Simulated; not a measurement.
Input

```yaml
crystal:
  lattice:
    - [-1.5554005972, 1.5554005972, 1.5554005972]
    - [1.5554005972, -1.5554005972, 1.5554005972]
    - [1.5554005972, 1.5554005972, -1.5554005972]
  atoms:
    - { symbol: Nb, position: [0.0, 0.0, 0.0] }
hamiltonian:
  xc: lda
  pseudopotentials:
    kind: paw
    paw:
      Nb: "pseudopotentials/Nb.paw"
basis:
  ecutwfc: 420
  fft_grid_basis: typed
kpoints:
  mp_grid: { grid: [22, 22, 22], shift: [0, 0, 0] }
magnetization:
  spin_polarized: false
scf:
  occupations: { method: fermi_dirac, width: 0.1 }
output:
  stress: true
```

Terminal output

```
Warning: the record states the generating functional pbe (its physics header spells it `PBE`), which answers neither for hamiltonian.xc's functional nor for the lda family's — results may be inconsistent (PPs are generated against a specific XC)
Engine: dft, x86_64-unknown-linux-gnu
Pseudopotentials: kind: paw
Pseudopotential: Nb, paw, valence charge 13, recommended cutoff 420 eV (normal) 
Functional definition: SPW92
  exchange = slater_x
  correlation = pw_c
Crystal: 1 atoms, lattice volume = 15.052 Å³
Basis set: ecut = 420 eV, 321 PW (Γ)
Bands: 11, of which v1, the nominal top of the filled ones, is band 7 counted from 1 (6 counted from 0)
Symmetry: 48 space group operations
Space group: Im-3m (ITA 229), of the structure as read, at distance tolerance 2.5e-5 Å
k-points: 328 of 10648
Non-local potential: Nb, projectors of the file, l = 0: 3, l = 1: 2, l = 2: 2, l = 3: 1
PAW form: soft (Blöchl's): semilocal exchange-correlation on the pseudo side does not see the compensation charge
PAW frozen core: Nb, regenerated for the run's functional, and the local potential with it (the file was generated under x = pbe(κ = 0.804, μ = 0.2195149727645171), c = pbe(β = 0.06672455060314922))
PAW one-centre angular grid: Nb, 590 points (default); XC on 64 Gauss nodes
Initial density: superposition of atomic densities (neutral atoms: chi_scale 0, normalization atom), corrected by the library's trained network
Initial wavefunctions: pseudopotential atomic-orbital guess
Functional: x = slater, c = lda
SCF iter   1: F=—  HF=-4442.437935 eV  |F-HF|=—  |Δ(HF+E_count)|=         —  Δρ=7.41e-3  dr2=1.89e-3  ethr=1.77e-3  ⟨swp⟩=5.0  Hψ=21236  notcnv=0
SCF iter   2: F=—  HF=-4442.437708 eV  |F-HF|=—  |Δ(HF+E_count)|=   2.27e-4  Δρ=3.58e-3  dr2=4.28e-4  ethr=1.45e-5  ⟨swp⟩=1.7  Hψ=6763  notcnv=0
SCF iter   3: F=—  HF=-4442.437654 eV  |F-HF|=—  |Δ(HF+E_count)|=   5.33e-5  Δρ=2.97e-4  dr2=8.00e-6  ethr=3.29e-6  ⟨swp⟩=2.0  Hψ=4961  notcnv=0
SCF iter   4: F=—  HF=-4442.437651 eV  |F-HF|=—  |Δ(HF+E_count)|=   2.74e-6  Δρ=1.01e-4  dr2=6.19e-7  ethr=6.15e-8  ⟨swp⟩=2.1  Hψ=5207  notcnv=0
iter 5 did not close the SCF: its close was put off for the readings that it lacked (scf_convergence_deferred on its scf_iter line)
SCF iter   5: F=-4442.437651 eV  HF=-4442.437651 eV  |F-HF|=7.62e-8  |Δ(HF+E_count)|=   9.74e-8  Δρ=3.82e-5  dr2=9.79e-8  ethr=4.77e-9  ⟨swp⟩=2.0  Hψ=5726  notcnv=0
SCF iter   6: F=-4442.437651 eV  HF=-4442.437651 eV  |F-HF|=4.82e-9  |Δ(HF+E_count)|=   4.44e-8  Δρ=9.74e-6  dr2=6.15e-9  ethr=7.53e-10  ⟨swp⟩=2.0  Hψ=12818  notcnv=0
SCF 1 converged in 6 iterations: F = -4442.437651 eV  dr2 = 6.15e-9
SCF converged after 6 iterations
Free energy (F): -4442.437651 eV
Harris-Foulkes:  -4442.437651 eV  (|F-HF|=4.82e-9)
Internal energy: -4442.399458 eV  (E = F + TS)
E sigma→0 (E₀):  -4442.418555 eV
Entropy (-TS):   -0.038193 eV (-38.193 meV/atom)
Fermi energy:    21.565063 eV
--- Per-component energies (eV) ---
  E_band       = -17.875042
  E_kinetic    = 403.793125
  E_local      = -592.726871  (includes V_loc(G=0)·N_el)
  E_nonlocal   = 126.027559
  E_hartree    = 186.911524
  E_xc         = -177.331903
  E_vxc        = -216.436454  (∫ρ·V_xc dr)
  E_paw        = -2966.035644  (= ΣΔE_a)
  E_vpaw       = -112.353889  (= ΣTr[D̂ρ^β])
  E_aug_tail   = 0.000006  (compensation charges beyond the density's cutoff)
  E_ewald      = -1423.462949
  E_core_change = 0.425694  (= ΣΔE_core)
  E_smearing   = -0.038193  (= −TS)
  E_closure    = 0.000000  (closes the sum)
  Σ components = -4442.437651   (vs F -4442.437651, Δ=0.00e0)
--- Stress (GPa, compression-positive) ---
       31.026751      -0.000000       0.000000
       -0.000000      31.026751      -0.000000
        0.000000       0.000000      31.026751
  P = ⅓ Tr σ = 31.0268 GPa (310.268 kbar)
```

Cost: the run behind this took 5.8 s (wall time) on one thread (processor not recorded). The program was a development build.
